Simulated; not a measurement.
**The black phosphorene monolayer under a gate**

Aim: charge, voltage and capacitance of the black phosphorene monolayer in a field-effect set-up.

Calculated with an electronic-structure code; plane-wave DFT, PBE-D3(BJ), built-in PAW (set soft_1); PAW set soft_1, in the first sound run; inputs show where later runs differ.

### 1. Set-up

The cell holds 4 atoms: 4 P. Its edges and angles: a = 4.620 Å, b = 3.300 Å, c = 35.440 Å, α = 90.0°, β = 90.0°, γ = 90.0°. Vacuum lies along c.

### 2. Relaxing the slab

The starting cell is a guess, so the in-plane lattice and the atoms are relaxed first, with the slab cut off from its images along the normal.

The input, input.yaml:

```yaml
crystal:
  lattice:
    - [4.62, 0.0, 0.0]
    - [0.0, 3.3, 0.0]
    - [0.0, 0.0, 35.4400000008]
  atoms:
    - { symbol: P, position: [0.09, 0.0, 0.4683972912] }
    - { symbol: P, position: [0.41, 0.5, 0.4712189616] }
    - { symbol: P, position: [0.91, 0.0, 0.5316027088] }
    - { symbol: P, position: [0.59, 0.5, 0.5287810384] }
  periodic: [true, true, false]
kpoints:
  mp_grid: { grid: [8, 10, 1] }
hamiltonian:
  xc: pbe
  dispersion: d3bj
  pseudopotentials: { kind: paw, paw: { folder: soft_1 } }
scf:
  occupations: { method: fermi_dirac, width: 0.05 }
  convergence: { dr2_threshold: 1.0e-09 }
relax:
  f_tol: 0.004
  max_steps: 90
  cell: {}
output:
  write_potential: true
  write_density: true
  volumetric_format: npy
```

Run with:

```console
> dft run input.yaml --threads 4 --pin off --max-ram 8192MiB --backend cpu --events-out ev --progress --plain --runs-dir out
```

Numbers of over 12 decimals in the logs are rounded to 6 here.

What it wrote:

```text
Warning: relax.cell: scf.convergence.dr2_threshold = 1e-9 eV is looser than the 2.66991328131e-10 eV advised for a relaxation that steers and ends on the stress (1e-10 eV for each atom of the cell: 4, times the square of relax.cell.stress_2d_tol = 0.05 N/m over 12.2 Å (the atoms' height at the walk's start and 5 Å past either face), 4.085e-2 GPa, over a crystal's default 0.05). What an SCF threshold leaves in a stress goes as its square root, and in the free energy as the threshold itself, and one threshold admits the most on a small cell: [figures from the program's tests cut] Set scf.convergence.dr2_threshold to 2.66991328131e-10 eV or tighter. [rest of the remark cut]
Engine: dft, x86_64-unknown-linux-gnu
Pseudopotentials: kind: paw
Pseudopotential: P, paw, valence charge 5, recommended cutoff 420 eV (normal), soft_1/P.paw
Functional definition: PBE
  parameter kappa = 0.804
  parameter beta = 0.066725
  exchange = pbe_x(kappa = kappa, mu = beta*pi^2/3)
  correlation = pbe_c(beta = beta)
Crystal: 4 atoms, lattice volume = 540.318 Å³
Basis set: ecut = 420 eV, 10667 PW (Γ), exchange–correlation on 64×48×480 points (8 copies of the dense FFT grid, shifted against one another)
Bands: 14, of which v1, the nominal top of the filled ones, is band 10 counted from 1 (9 counted from 0)
Symmetry: 4 space group operations
Space group: P2/m (ITA 10), of the structure as read, at distance tolerance 8.1e-5 Å
k-points: 30 of 80
Non-local potential: P, projectors of the file, l = 0: 2, l = 1: 2, l = 2: 1
PAW form: soft (Blöchl's): semilocal exchange-correlation on the pseudo side does not see the compensation charge
PAW one-centre angular grid: P, 110 points (default); XC on 64 Gauss nodes
Initial density: superposition of atomic densities (neutral atoms: chi_scale 0, normalization atom)
Initial wavefunctions: pseudopotential atomic-orbital guess
Functional: x = pbe(κ = 0.804, μ = 0.219515), c = pbe(β = 0.066725)
SCF iter   1: F=—  HF=-3023.700937 eV  |F-HF|=—  |Δ(HF+E_count)|=         —  Δρ=1.49e-2  dr2=8.95e-1  ethr=3.10e-3  ⟨swp⟩=16.0  Hψ=5042  notcnv=0
preconditioner: auto → Resta (q_TF=auto, 1.575 Å⁻¹)  ε∞=1.7  [insulator: Δε(μ)=0.774 eV  Ē_g=8.798 eV  σ=0.050 eV  W_gap=1.00  n_scr=34 (ndim 8)  ℏωp=7.1 eV  f_vac=0.794  D(μ)=0.00/eV (n_scr^D=0)  ε∞_Penn≈1.7  vacuum switching on, ρ_ref=5.6e-3 e/Å³]
SCF iter   2: F=—  HF=-3023.522956 eV  |F-HF|=—  |Δ(HF+E_count)|=   1.78e-1  Δρ=7.55e-3  dr2=2.16e-1  ethr=3.10e-3  ⟨swp⟩=1.9  Hψ=712  notcnv=0
SCF iter   3: F=—  HF=-3023.499710 eV  |F-HF|=—  |Δ(HF+E_count)|=   2.32e-2  Δρ=1.44e-3  dr2=2.43e-2  ethr=1.08e-3  ⟨swp⟩=3.3  Hψ=902  notcnv=0
SCF iter   4: F=—  HF=-3023.493121 eV  |F-HF|=—  |Δ(HF+E_count)|=   6.59e-3  Δρ=5.29e-4  dr2=2.03e-3  ethr=1.21e-4  ⟨swp⟩=3.6  Hψ=1093  notcnv=0
SCF iter   5: F=—  HF=-3023.493120 eV  |F-HF|=—  |Δ(HF+E_count)|=   1.03e-6  Δρ=3.61e-4  dr2=1.25e-3  ethr=1.01e-5  ⟨swp⟩=3.4  Hψ=985  notcnv=0
SCF iter   6: F=—  HF=-3023.492726 eV  |F-HF|=—  |Δ(HF+E_count)|=   3.93e-4  Δρ=1.39e-4  dr2=1.69e-4  ethr=6.25e-6  ⟨swp⟩=2.3  Hψ=725  notcnv=0
SCF iter   7: F=—  HF=-3023.492667 eV  |F-HF|=—  |Δ(HF+E_count)|=   5.98e-5  Δρ=3.64e-5  dr2=1.22e-5  ethr=8.45e-7  ⟨swp⟩=2.9  Hψ=844  notcnv=0
SCF iter   8: F=—  HF=-3023.492657 eV  |F-HF|=—  |Δ(HF+E_count)|=   9.34e-6  Δρ=6.18e-6  dr2=4.27e-7  ethr=6.08e-8  ⟨swp⟩=2.9  Hψ=893  notcnv=0
SCF iter   9: F=—  HF=-3023.492686 eV  |F-HF|=—  |Δ(HF+E_count)|=   2.82e-5  Δρ=1.11e-6  dr2=1.83e-8  ethr=2.14e-9  ⟨swp⟩=3.5  Hψ=984  notcnv=0
SCF iter  10: F=-3023.492686 eV  HF=-3023.492686 eV  |F-HF|=2.48e-10  |Δ(HF+E_count)|=   3.20e-9  Δρ=2.03e-7  dr2=2.20e-10  ethr=5.00e-12  ⟨swp⟩=10.9  Hψ=4131  notcnv=0
SCF 1 converged in 10 iterations: F = -3023.492686 eV  dr2 = 2.20e-10
  greatest PAW one-centre occupation: 0.812 electrons in one spin orbital (limit 2), on the P atom at site 2 (counted from 0), in its partial waves of l = 0
relax step   1: F+E_penalty+E_count = -3023.49268551 eV  Δ(F+E_penalty+E_count) = +0.000e0 eV  max|allowed force component| = 1.088e0 eV/Å  Δτ_max = 0.0000 Å  P = -0.951 N/m  Ω = 540.318 Å³  fix = [c, alpha, beta]  reactions: c +0.000 N/m; beta +0.000 N/m/rad  (10 SCF iters, accepted)
Crystal: 4 atoms, lattice volume = 532.152 Å³
Basis set: ecut = 420 eV, 10515 PW (Γ), exchange–correlation on 64×48×480 points (8 copies of the dense FFT grid, shifted against one another)
Initial density: handed on by an earlier stage of this run
Initial wavefunctions: those handed on with the density
iter 1 solved again at ethr=3.82e-4 eV; its pass at ethr=3.10e-3 eV (dr2=7.64e-2 eV) is discarded
SCF iter   1: F=—  HF=-3023.554914 eV  |F-HF|=—  |Δ(HF+E_count)|=         —  Δρ=3.48e-3  dr2=7.66e-2  ethr=3.82e-4  ⟨swp⟩=2.2  Hψ=5332  notcnv=0
preconditioner: auto → Resta (q_TF=auto, 1.579 Å⁻¹)  ε∞=1.7  [insulator: Δε(μ)=0.747 eV  Ē_g=8.785 eV  σ=0.050 eV  W_gap=1.00  n_scr=34 (ndim 8)  ℏωp=7.2 eV  f_vac=0.803  D(μ)=0.00/eV (n_scr^D=0)  ε∞_Penn≈1.7  vacuum switching on, ρ_ref=5.6e-3 e/Å³]
SCF iter   2: F=—  HF=-3023.531697 eV  |F-HF|=—  |Δ(HF+E_count)|=   2.32e-2  Δρ=1.63e-3  dr2=1.18e-2  ethr=3.82e-4  ⟨swp⟩=3.3  Hψ=842  notcnv=0
SCF iter   3: F=—  HF=-3023.530071 eV  |F-HF|=—  |Δ(HF+E_count)|=   1.63e-3  Δρ=5.36e-4  dr2=2.38e-3  ethr=5.89e-5  ⟨swp⟩=3.3  Hψ=1002  notcnv=0
SCF iter   4: F=—  HF=-3023.529659 eV  |F-HF|=—  |Δ(HF+E_count)|=   4.12e-4  Δρ=1.89e-4  dr2=1.29e-4  ethr=1.19e-5  ⟨swp⟩=2.7  Hψ=732  notcnv=0
SCF iter   5: F=—  HF=-3023.529685 eV  |F-HF|=—  |Δ(HF+E_count)|=   2.56e-5  Δρ=2.38e-5  dr2=2.66e-6  ethr=6.43e-7  ⟨swp⟩=2.9  Hψ=906  notcnv=0
SCF iter   6: F=—  HF=-3023.529628 eV  |F-HF|=—  |Δ(HF+E_count)|=   5.72e-5  Δρ=5.58e-6  dr2=3.59e-7  ethr=1.33e-8  ⟨swp⟩=3.3  Hψ=953  notcnv=0
SCF iter   7: F=—  HF=-3023.529654 eV  |F-HF|=—  |Δ(HF+E_count)|=   2.66e-5  Δρ=1.65e-6  dr2=2.37e-8  ethr=1.80e-9  ⟨swp⟩=2.9  Hψ=856  notcnv=0
SCF iter   8: F=-3023.529654 eV  HF=-3023.529654 eV  |F-HF|=6.89e-10  |Δ(HF+E_count)|=   3.98e-9  Δρ=3.00e-7  dr2=5.00e-10  ethr=5.00e-12  ⟨swp⟩=11.5  Hψ=4310  notcnv=0
SCF 2 converged in 8 iterations: F = -3023.529654 eV  dr2 = 5.00e-10
  greatest PAW one-centre occupation: 0.810 electrons in one spin orbital (limit 2), on the P atom at site 3 (counted from 0), in its partial waves of l = 0
relax step   2: F+E_penalty+E_count = -3023.52965430 eV  Δ(F+E_penalty+E_count) = -3.697e-2 eV  max|allowed force component| = 4.849e-1 eV/Å  Δτ_max = 0.1072 Å  P = -0.415 N/m  Ω = 532.152 Å³  energy of the carried Pulay correction = +4.501e-5 eV  fix = [c, alpha, beta]  reactions: c +0.000 N/m; beta +0.000 N/m/rad  (8 SCF iters, accepted)
[...]
SCF iter   8: F=—  HF=-3023.609480 eV  |F-HF|=—  |Δ(HF+E_count)|=   4.90e-9  Δρ=3.43e-7  dr2=1.03e-9  ethr=5.78e-11  ⟨swp⟩=3.5  Hψ=980  notcnv=0
SCF iter   9: F=-3023.609480 eV  HF=-3023.609480 eV  |F-HF|=4.41e-11  |Δ(HF+E_count)|=  3.04e-10  Δρ=9.01e-8  dr2=8.05e-11  ethr=5.00e-12  ⟨swp⟩=11.7  Hψ=3423  notcnv=0
SCF 3 converged in 9 iterations: F = -3023.609480 eV  dr2 = 8.05e-11
  greatest PAW one-centre occupation: 0.807 electrons in one spin orbital (limit 2), on the P atom at site 2 (counted from 0), in its partial waves of l = 0
relax step   3: F+E_penalty+E_count = -3023.60947977 eV  Δ(F+E_penalty+E_count) = -7.983e-2 eV  max|allowed force component| = 1.292e-1 eV/Å  Δτ_max = 0.0697 Å  P = -0.071 N/m  Ω = 528.760 Å³  energy of the carried Pulay correction = +6.391e-5 eV  fix = [c, alpha, beta]  reactions: c +0.000 N/m; beta -0.000 N/m/rad  (9 SCF iters, accepted)
[...]
relax step   4: F+E_penalty+E_count = -3023.61628757 eV  Δ(F+E_penalty+E_count) = -6.808e-3 eV  max|allowed force component| = 9.776e-2 eV/Å  Δτ_max = 0.0189 Å  P = +0.038 N/m  Ω = 522.283 Å³  energy of the carried Pulay correction = +1.003e-4 eV  fix = [c, alpha, beta]  reactions: c +0.000 N/m; beta -0.000 N/m/rad  (7 SCF iters, accepted)
[...]
relax step   5: F+E_penalty+E_count = -3023.59919374 eV  Δ(F+E_penalty+E_count) = +1.709e-2 eV  max|allowed force component| = 3.223e-1 eV/Å  Δτ_max = 0.0476 Å  P = -0.098 N/m  Ω = 520.485 Å³  energy of the carried Pulay correction = +1.105e-4 eV  fix = [c, alpha, beta]  (8 SCF iters, rejected (line search))
[...]
relax step   6: F+E_penalty+E_count = -3023.61902406 eV  Δ(F+E_penalty+E_count) = -2.736e-3 eV  max|allowed force component| = 3.578e-2 eV/Å  Δτ_max = 0.0148 Å  P = +0.012 N/m  Ω = 519.990 Å³  energy of the carried Pulay correction = +1.133e-4 eV  fix = [c, alpha, beta]  reactions: c +0.000 N/m; beta -0.000 N/m/rad  (8 SCF iters, accepted)
[...]
relax step   7: F+E_penalty+E_count = -3023.61937289 eV  Δ(F+E_penalty+E_count) = -3.488e-4 eV  max|allowed force component| = 1.191e-2 eV/Å  Δτ_max = 0.0042 Å  P = -0.008 N/m  Ω = 518.806 Å³  energy of the carried Pulay correction = +1.201e-4 eV  fix = [c, alpha, beta]  reactions: c +0.000 N/m; beta -0.000 N/m/rad  (7 SCF iters, accepted)
[...]
relax step   8: F+E_penalty+E_count = -3023.61939233 eV  Δ(F+E_penalty+E_count) = -1.945e-5 eV  max|allowed force component| = 1.059e-3 eV/Å  Δτ_max = 0.0009 Å  P = -0.001 N/m  Ω = 518.697 Å³  energy of the carried Pulay correction = +1.207e-4 eV  fix = [c, alpha, beta]  reactions: c +0.000 N/m; beta -0.000 N/m/rad  (5 SCF iters, accepted)
Basis set: ecut = 420 eV, 10235 PW (Γ), exchange–correlation on 60×48×480 points (8 copies of the dense FFT grid, shifted against one another)
Initial wavefunctions: pseudopotential atomic-orbital guess (no wavefunctions were taken with the density)
iter 1 solved again at ethr=9.80e-7 eV; its pass at ethr=3.10e-3 eV (dr2=1.96e-4 eV) is discarded
SCF iter   1: F=—  HF=-3023.619420 eV  |F-HF|=—  |Δ(HF+E_count)|=         —  Δρ=3.01e-6  dr2=2.30e-8  ethr=9.80e-7  ⟨swp⟩=5.8  Hψ=6925  notcnv=0
eigensolver tolerance schedule: the retry pair's looser diagonalisation over-reported the residual by 8533.76 of it (diagonalisation noise at an unbounded share of the residual, at the tolerance the schedule requests for it); recorded, not acted on — ethr = c·dr2/N_el stays at c = 1.0e-1
preconditioner: auto → Resta (q_TF=auto, 1.586 Å⁻¹)  ε∞=1.7  [insulator: Δε(μ)=0.730 eV  Ē_g=8.852 eV  σ=0.050 eV  W_gap=1.00  n_scr=34 (ndim 8)  ℏωp=7.3 eV  f_vac=0.804  D(μ)=0.00/eV (n_scr^D=0)  ε∞_Penn≈1.7  vacuum switching on, ρ_ref=5.7e-3 e/Å³]
SCF iter   2: F=—  HF=-3023.619319 eV  |F-HF|=—  |Δ(HF+E_count)|=   1.01e-4  Δρ=1.75e-6  dr2=1.49e-8  ethr=1.15e-10  ⟨swp⟩=6.2  Hψ=1749  notcnv=0
SCF iter   3: F=—  HF=-3023.619319 eV  |F-HF|=—  |Δ(HF+E_count)|=   1.47e-9  Δρ=1.26e-6  dr2=2.78e-9  ethr=7.47e-11  ⟨swp⟩=2.2  Hψ=638  notcnv=0
SCF iter   4: F=-3023.619319 eV  HF=-3023.619319 eV  |F-HF|=4.27e-10  |Δ(HF+E_count)|=   8.86e-9  Δρ=2.42e-7  dr2=2.71e-10  ethr=5.00e-12  ⟨swp⟩=18.0  Hψ=4514  notcnv=0
SCF 9 converged in 4 iterations: F = -3023.619319 eV  dr2 = 2.71e-10
relax step   9: F+E_penalty+E_count = -3023.61931883 eV  Δ(F+E_penalty+E_count) = +7.350e-5 eV  max|allowed force component| = 1.051e-3 eV/Å  Δτ_max = 0.0000 Å  P = -0.002 N/m  Ω = 518.697 Å³  fix = [c, alpha, beta]  reactions: c +0.000 N/m; beta -0.000 N/m/rad  stress off target by 4.05e-3 N/m on what of the cell is left free  SCF on the basis re-selected at this cell (its energy is not comparable with the rows above)  (4 SCF iters)
basis re-selected at this cell: Δ(F+E_penalty+E_count) = +7.350e-5 eV, ΔP = -0.001 N/m vs the last step (what re-selecting the basis moved, of the pressure what is left beyond the Pulay correction that the steps carried, after the strain that the cell walked since its last selection, with what the two solves' SCF thresholds leave and, on support functions, any second-order correction that the steps lacked; it is no measure of the basis error at this ecutwfc). The dense FFT grid was sized anew with the basis: this SCF ran on 30×24×240 points, the steps before it on 32×24×240, so part of this shift can come from that change (see relax.cell in the input reference). [rest of the remark cut]
SCF converged after 4 iterations
Free energy (F): -3023.619319 eV
Harris-Foulkes:  -3023.619319 eV  (|F-HF|=4.27e-10)
Internal energy: -3023.619295 eV  (E = F + TS)
E sigma→0 (E₀):  -3023.619307 eV
Entropy (-TS):   -0.000024 eV (-0.006 meV/atom)
Fermi energy:    -4.539798 eV
--- Per-component energies (eV) ---
  E_band       = -222.624483
  E_kinetic    = 273.324721
  E_local      = -18722.722495  (includes V_loc(G=0)·N_el)
  E_nonlocal   = 130.249738
  E_hartree    = 9184.775507
  E_xc         = -290.287620
  E_vxc        = -242.249777  (∫ρ·V_xc dr)
  E_paw        = -2232.615890  (= ΣΔE_a)
  E_vpaw       = -30.777898  (= ΣTr[D̂ρ^β])
  E_aug_tail   = -0.000001  (compensation charges beyond the density's cutoff)
  E_ewald      = 8634.645664
  E_disp       = -0.988917  (pairwise vdW)
  E_smearing   = -0.000024  (= −TS)
  E_closure    = 0.000000  (closes the sum)
  Σ components = -3023.619319   (vs F -3023.619319, Δ=0.00e0)
--- Forces (eV/Å), atoms counted from 1 ---
  atom   1  P      0.00026476    -0.00000000    -0.00105125
  atom   2  P     -0.00035698     0.00000000    -0.00074217
  atom   3  P     -0.00026476     0.00000000     0.00105125
  atom   4  P      0.00035698    -0.00000000     0.00074217
  max |Σ_I F_I| component: 1.08e-19 eV/Å
--- 2D stress c σ (N/m, compression-positive) ---
       -0.004053      -0.000000       0.000000
       -0.000000      -0.000336       0.000000
        0.000000       0.000000      -0.000000
  P = ½ c Tr σ = -0.0022 N/m
--- Band table (eV; the first three rows and the last of 30) ---
  k-point 0: bands = [... 6 lower, -8.3930, -6.7944, -6.6991, -4.9204, -4.1901, -3.3685, -2.2192, -1.4775]
  k-point 1: bands = [... 6 lower, -9.0092, -7.3085, -6.7351, -4.9448, -4.0751, -2.4152, -2.1278, -1.3382]
  k-point 2: bands = [... 6 lower, -9.1980, -7.8847, -6.6219, -5.1724, -3.7350, -3.2422, -0.9936, -0.6976]
  k-point 29: bands = [... 6 lower, -9.7800, -9.7800, -6.2229, -6.2228, -2.5253, -2.5253, -0.6800, -0.6799]
  the weakly bound empty levels are not read free of the cell's end (no_gap_told)
--- Relaxed structure (8 steps of the walk, 7 accepted, 1 SCFs on fresh bases) ---
  F+E_penalty+E_count = -3023.61931883 eV   max|allowed force component| = 1.051e-3 eV/Å   (the final SCF, on the basis selected at the relaxed cell)
  cell:  # Å, volume = 518.6967 Å³
    - [4.441042, 0.0, 0]
    - [0.0, 3.295603, 0.0]
    - [0, 0.0, 35.4400000008]
  atoms:
    - { symbol: P, position: [0.082538, 0.0, 0.470046] }
    - { symbol: P, position: [0.417465, 0.500000, 0.470046] }
    - { symbol: P, position: [0.917462, 0.0, 0.529954] }
    - { symbol: P, position: [0.582535, 0.500000, 0.529954] }
```

Elapsed: 27 s, on 4 threads of AMD EPYC 7B13 (Zen 3), shared host; peak memory 0.84 GiB; 99 s of CPU time.

Relaxation path:

```tsv
step	energy less that of the first step (eV)	largest force component (eV/Å)	volume (Å³)
1	0.0000	1.0877	540.32
2	-0.0370	0.4849	532.15
3	-0.1168	0.1292	528.76
4	-0.1236	0.0978	522.28
5	-0.1065	0.3223	520.49
6	-0.1263	0.0358	519.99
7	-0.1267	0.0119	518.81
8	-0.1267	0.0011	518.70
9*	-0.1266	0.0011	518.70
```

Relaxation steps marked * repeat the geometry before them on a plane-wave basis chosen anew for their cell, so energy and pressure can jump there. Relaxation step 5 was tried and not accepted.

Forces are held to the 4 operations that the run works with; a distortion that breaks them can't arise in this run.

```tsv
cell as run	before	after	change
a (Å)	4.620	4.441	-3.9 %
b (Å)	3.300	3.296	-0.1 %
```

The atoms that moved most (Å, along periodic axes as changes of fractional coordinates times the final cell, across vacuum about the mean position):

```tsv
atom	dx	dy	dz	length
P1	-0.033	0.000	0.058	0.067
P3	0.033	0.000	-0.058	0.067
P2	0.033	0.000	-0.042	0.053
P4	-0.033	0.000	0.042	0.053
```

Final coordinates:

```cif
data_structure
_symmetry_space_group_name_H-M 'P 1'
_symmetry_Int_Tables_number 1
_cell_length_a 4.4410
_cell_length_b 3.2956
_cell_length_c 35.4400
_cell_angle_alpha 90.000
_cell_angle_beta 90.000
_cell_angle_gamma 90.000
_cell_volume 518.70
loop_
_atom_site_label
_atom_site_type_symbol
_atom_site_fract_x
_atom_site_fract_y
_atom_site_fract_z
_atom_site_occupancy
P1 P 0.08254 0.00000 0.47005 1
P2 P 0.41747 0.50000 0.47005 1
P3 P 0.91746 0.00000 0.52995 1
P4 P 0.58253 0.50000 0.52995 1
```

The lattice constant a goes from 4.620 to 4.441 Å.

(Continued in part 2 of 4.)

[Logs are printed without paths, hosts, clocks, repeated set-up lines and the standing remarks that a program may print on its own settings, such as how far it seeks lower states.]

[Hosts, paths, dates, database ids (printed as entryN), source tags and the programs' standing remarks are cut or masked in the printed files.]

[Maps of the electrostatic potential energy from the program leave out the sawtooth potential of an applied field or a dipole correction, so their vacuum need not be flat; planar profiles and work functions include it.]
